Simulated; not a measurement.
## BiPt in the zincblende structure

The computed numbers are results of r²SCAN, scalar-relativistic (no spin polarisation) in a plane-wave PAW code at 500 eV, Γ-centred 10×10×10 mesh, 0.05 eV Gaussian smearing; PAW files: the program's generated set soft_2.

```yaml
crystal:
  lattice:
    - [0.00000, 3.08195, 3.08195]
    - [3.08195, 0.00000, 3.08195]
    - [3.08195, 3.08195, 0.00000]
  atoms:
    - { symbol: Pt, position: [0.00000, 0.00000, 0.00000] }
    - { symbol: Bi, position: [0.25000, 0.25000, 0.25000] }
```

This is a trial structure; measured cells of the compound in the Crystallography Open Database are in space group P63/mmc.

Cell and atoms are those of this level's equilibrium.

The cell has space group F-43m (read at 0.01 Å). In it the stress is 0.08, 0.08, 0.08, 0.00, 0.00, 0.00 GPa and the largest force component 0.000 eV/Å. Each change below starts from this cell, without further relaxation. Stress is in GPa, positive in compression, in the order xx, yy, zz, yz, xz, xy; energies are counted from the cell above and are free energies with the smearing's entropy, which match forces and stress in a metal.

Task: What happens when atom 1 (Pt) is moved by 0.02 Å along y?

Result: The energy changes by 1.7 meV per cell, and the force on it along the shift is -0.171 eV/Å (−F/u = 8.57 eV/Å²). Stress: 0.11, 0.08, 0.11, 0.00, 0.65, 0.00.
```tsv
atom	Fx (eV/Å)	Fy	Fz
Pt1	0.000	-0.171	0.000
Bi2	0.000	0.172	0.000
```
In a harmonic crystal the energy would rise by −½F·u = ½ × 8.57 × 0.02² eV = 1.7 meV, which matches.

Task: A single strain component, atoms carried along, gave the stress 0.12, 0.12, 0.20, 0.00, 0.00, 0.80. Which component, and about how large?

Result: An engineering strain of -2 % in xy; the energy changes by 2.8 meV per cell.

Task: All atoms and the cell are disturbed at random:
```
CELL_PARAMETERS angstrom
-0.02537 3.11323 3.09613
3.07311 0.00558 3.06517
3.05123 3.06039 0.02747
ATOMIC_POSITIONS crystal
Pt 0.99649 0.00100 0.00591
Bi 0.25351 0.24900 0.24409
```
Give the energy change, the stress and the forces.

Result: 2.3 meV per cell; stress 0.59, 0.64, 0.66, 0.71, 0.56, 0.11 GPa.
| atom | Fx (eV/Å) | Fy | Fz |
| --- | --- | --- | --- |
| Pt1 | -0.133 | -0.135 | -0.068 |
| Bi2 | 0.133 | 0.135 | 0.068 |

No spin–orbit coupling, a notable omission for heavy elements.

Run times: 4 timed runs behind this (r2SCAN single point; inputs of 2 atoms) took 37 s to 1.9 min of wall time each, on 2 threads of Arm Neoverse N1. Launch command: `dft run input.yaml --threads 2 --pin off --max-ram 2662MiB --backend cpu --events-out ev --progress --plain --runs-dir out`. The hosts were shared, and the program was a development build.
